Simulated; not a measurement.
**Two states of LaMnO3**

```
Mn O La
1.0
     2.77538    1.60236    4.46779
    -2.77538    1.60236    4.46779
     0.00000   -3.20473    4.46779
Mn O La
2 6 2
Cartesian
  0.0000 0.0000 0.0000
  0.0000 0.0000 6.7017
  -0.0361 1.6024 7.8186
  -1.3696 -0.8324 7.8186
  1.4057 -0.7699 7.8186
  0.0361 -1.6024 5.5847
  1.3696 0.8324 5.5847
  -1.4057 0.7699 5.5847
  0.0000 0.0000 3.3508
  0.0000 0.0000 10.0525
```

Method: PBE; PAW, plane waves to 420 eV, 4×4×4 Γ-centred mesh, fermi-dirac occupations (width 0.1 eV), atoms fixed.

State A: Mn1 up, Mn2 up (collinear spin). State B: Mn1 up, Mn2 down (collinear spin).

Which state is lower, and how do they differ?

State A is lower by 68.4 meV an atom at zero smearing; in free energy at this smearing B lies +63.1 meV an atom from A.

| state | free energy (meV/atom) | largest moment in a small sphere (μB) | net moment (μB/cell) | gap on mesh (eV) | pressure (GPa) | largest force (eV/Å) |
| --- | --- | --- | --- | --- | --- | --- |
| A | 0.0 | 2.98 | 7.32 | metal | -0.7 | 0.07 |
| B | 63.1 | 2.81 | 0.00 | metal | -0.1 | 0.10 |

Origin: a known structure type with other elements, at an estimated volume, so it need not be a known compound. Caveats: semilocal functionals often miss the gap of such magnets; the k mesh is coarse if the cell is a metal.

Of two timed runs behind this (inputs of 10 atoms), the shorter took 28 s of wall time and the longer 30 s, on 2 threads (processor not recorded). The program was a development build.
